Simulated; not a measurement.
Theory: DFT PBE, scalar-relativistic, plane waves, PAW. Settings: cutoff 420 eV, Γ-centred meshes spaced at most about 0.3 Å⁻¹, and about 0.25 Å⁻¹ or finer for metals (2π included), Gaussian smearing. No spin polarisation.

Each guess is relaxed in cell and atoms at zero pressure, on a coarse mesh first where it starts far from rest and then on a converged one. The steps can't lower the symmetry of the start, but it can rise. Energies are static (0 K, no zero-point motion).

Two unrelaxed guesses for SrInH3:

Guess 1.

Space group P4mm (No. 99). a = 4.262 Å, b = 4.262 Å, c = 4.362 Å, α = 90.00°, β = 90.00°, γ = 90.00°
```csv
atom,site,symmetry,x,y,z
Sr,1b,4mm,0.5000,0.5000,0.5590
In,1a,4mm,0.0000,0.0000,0.0046
H,1a,4mm,0.0000,0.0000,0.4790
H,2c,2mm.,0.5000,0.0000,0.9507
```

Guess 2.

Space group P6/mmm (No. 191). a = 4.334 Å, b = 4.334 Å, c = 5.887 Å, α = 90.00°, β = 90.00°, γ = 120.00°
```json
{"atom": "Sr", "site": "1a", "symmetry": "6/mmm", "x": "0.0000", "y": "0.0000", "z": "0.0000"}
{"atom": "In", "site": "1b", "symmetry": "6/mmm", "x": "0.0000", "y": "0.0000", "z": "0.5000"}
{"atom": "H", "site": "3g", "symmetry": "mmm", "x": "0.5000", "y": "0.0000", "z": "0.5000"}
```

Problem. Which guess leads to the lower structure, and by how much?

Solution. Guess 1 ends lower, by 0.62 eV/atom. Guess 1: P4mm at 15.9 Å³/atom → P4mm at 16.8 Å³/atom; Guess 2: P6/mmm at 19.2 Å³/atom → P6/mmm at 20.3 Å³/atom. Counting H atoms around In and Sr (those within 1.25 times the shortest such distance or 1.15 times the sum of covalent radii; a plus sign parts nearer from farther groups; the shortest distance is added where it is long for a bond), the end of guess 1 has Sr 4, In 1+4 and the end of guess 2 has Sr 12+12 from 4.1 Å, In 6. End of guess 1. Conventional cell: a = 4.211 Å, c = 4.740 Å. Sr has 4 H at 2.54 Å, 4 H at 3.18 Å and 4 In at 3.45 Å; In is surrounded by 1 H at 1.89 Å, 4 H at 2.13 Å, 1 H at 2.85 Å and 4 Sr at 3.45 Å; H on a site of symmetry 4mm is surrounded by 1 In at 1.89 Å; 1 more site not described. End of guess 2. Conventional cell: a = 4.081 Å, c = 7.022 Å. Sr has 2 In at 3.51 Å; In has 6 H at 2.04 Å and 2 Sr at 3.51 Å; H is surrounded by 2 In at 2.04 Å and 4 H at 2.04 Å.

Ends held by symmetry can be saddle points. With hydrogen, zero-point motion can shift such differences by 10 meV/atom or more.
